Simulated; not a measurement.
HfSi3W under compression: one row to predict

The structure comes from a proposed guess, relaxed at this level; another structure or a mixture of phases may lie lower.

Computed with DFT PBE, scalar-relativistic, plane waves, PAW. Settings of the last relaxation (5-atom cell): 420 eV, 14×14×14 k points, Gaussian smearing of 0.10 eV, no spin polarisation.

```cif
data_structure
_symmetry_space_group_name_H-M 'P 1'
_symmetry_Int_Tables_number 1
_cell_length_a 7.8002
_cell_length_b 7.8002
_cell_length_c 7.8002
_cell_angle_alpha 156.303
_cell_angle_beta 156.303
_cell_angle_gamma 33.760
_cell_volume 76.58
loop_
_atom_site_label
_atom_site_type_symbol
_atom_site_fract_x
_atom_site_fract_y
_atom_site_fract_z
_atom_site_occupancy
Hf1 Hf 0.00591 0.00591 0.00000 1
Si1 Si 0.38118 0.38118 0.00000 1
Si2 Si 0.61910 0.61910 0.00000 1
Si3 Si 0.20300 0.20300 0.00000 1
W1 W 0.79080 0.79080 0.00000 1
```

The cell was set to several volumes, with shape and atoms relaxed at each where symmetry leaves them free. Pressure is positive in compression, and energies count from the lowest row. No row has a gap on its mesh.

```csv
row,V (Å³/atom),P (GPa),ΔE (meV/atom)
1,13.479,27.97,143.4
2,13.938,19.23,76.1
3,14.398,?,?
4,14.857,5.42,7.5
5,15.317,0.01,0.0
6,15.776,-4.62,6.9
7,16.236,-8.54,25.9
8,16.848,-12.82,67.2
```

Question: Find B = −V·ΔP/ΔV from rows 4 and 6 and from rows 1 and 2, and from the two its slope B′ and its value B0 at zero pressure.

Answer: Rows 4 and 6 give −(14.857 + 15.776)/2 × (-4.62 − (5.42))/(15.776 − 14.857) = 167.3 GPa at a mean pressure of 0.40 GPa. Rows 1 and 2 give −(13.479 + 13.938)/2 × (19.23 − (27.97))/(13.938 − 13.479) = 261.0 GPa at a mean pressure of 23.60 GPa. So B′ = (261.0 − 167.3)/(23.60 − (0.40)) = 4.04 and B0 = 167.3 − 4.04 × (0.40) = 165.7 GPa. A third-order Birch–Murnaghan fit to all the energies gives B0 = 166.3 GPa and B′ = 4.3.

Question: Estimate the pressure and energy of row 3.

Answer: From row 5, V0 = 15.317 × (1 + (0.01)/165.7) = 15.318 Å³/atom. Murnaghan's form P = (B0/B′)·[(V0/V)^B′ − 1] gives (165.7/4.04) × [(15.318/14.398)^4.04 − 1] = 11.66 GPa; the computed pressure is 11.78 GPa, so the estimate is off by -0.12 GPa. The work of compression from row 4, with the mean of the two pressures, gives ΔE = 7.5 + (11.66 + 5.42)/2 × (14.857 − 14.398)/160.2 × 1000 = 32.0 meV/atom (1 eV/Å³ = 160.2 GPa); the computed value is 31.9 meV/atom.

These runs have no spin–orbit coupling, which can matter for Hf and W. All volumes keep the k mesh of the relaxed cell. Symmetry constrained the relaxation, so the result can be a saddle point.

Wall times with 5 atoms in the input, where recorded: PBE cell relaxation (2 runs), 65 s to 3.8 min each; PBE fixed-volume relaxation (7 runs), 3 to 4.9 min each. They ran on one thread of Intel Xeon Platinum 8259CL (Skylake/Cascade Lake). Launch command: `dft run input.yaml --threads 1 --pin off --max-ram 2560MiB --backend cpu --events-out ev --progress --plain --runs-dir out`. This isn't a like-for-like benchmark. The hosts were shared with other jobs. The program was a development build.
